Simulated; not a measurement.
Theory: DFT PBE, scalar-relativistic, plane waves, PAW, and for the lanthanide a 4f-in-core norm-conserving potential. Cutoff 690 eV, Γ-centred meshes of about 0.25 Å⁻¹ or finer for metals and 0.3 Å⁻¹ for insulators (2π included), Gaussian smearing. No spin polarisation.

These are static total energies at zero pressure.

Two forms of SmAl₂F were relaxed alike.

1.

```
Sm Al F
1.0
     3.64805    0.00000    0.00000
     0.00000    3.64805    0.00000
     0.00000    0.00000    5.80680
Sm Al F
1 2 1
Direct
  0.50000 0.50000 0.00000
  0.00000 0.50000 0.50000
  0.50000 0.00000 0.50000
  0.00000 0.00000 0.00000
```

2.

```
Sm Al F
1.0
     4.03945    0.00000    0.00000
     0.00000    4.03945    0.00000
     0.00000    0.00000    9.04707
Sm Al F
2 4 2
Direct
  0.00000 0.00000 0.31338
  0.00000 0.00000 0.68662
  0.50000 0.50000 0.18831
  0.50000 0.50000 0.81169
  0.00000 0.50000 0.00000
  0.50000 0.00000 0.00000
  0.00000 0.50000 0.50000
  0.50000 0.00000 0.50000
```

Question: Which form is favoured at zero pressure, and by what margin per atom?

Answer: Cell 2 is lower, by 256 meV/atom. Cell 1 has space group P4/mmm (No. 123), 19.3 Å³/atom and no gap on its mesh; cell 2 has space group P4/mmm (No. 123), 18.5 Å³/atom and no gap. Counting Al or Sm atoms around F (for each partner element, those within 1.25 times its shortest distance or 1.15 times the sum of covalent radii, where it is the nearest in units of that sum or under 1.3), cell 1 and cell 2 both have F 4. The denser one is the lower, and pressure would at first widen the difference. Both come from trial cells of a structure search, whose lowest cell (I4/mmm, 18.3 Å³/atom) lies 97 meV/atom below the lower of the two.

With atoms moved at random, cell 2 (by 97 meV/atom) fell into a lower structure. Cell 1 had no clear such test and can be a saddle point. Some candidate types were left out of the draw beforehand, so a known form may be missing.

The lanthanide is trivalent by construction, without f bands, f moments or other valences.

Wall time of the runs, where recorded: PBE cell relaxation (3 runs, 4 to 8 atoms), 73 s to 4.4 min each on one thread; PBE phonon run, 12 min on 3 threads. They ran on Intel Xeon Platinum 8375C (Ice Lake). Launch command of the longest: `dft run input.yaml --threads 3 --pin off --max-ram 8448MiB --backend cpu --events-out ev --progress --plain --runs-dir out`. The times give a sense of scale, and aren't a controlled comparison. The hosts were shared, and the program was a development build.
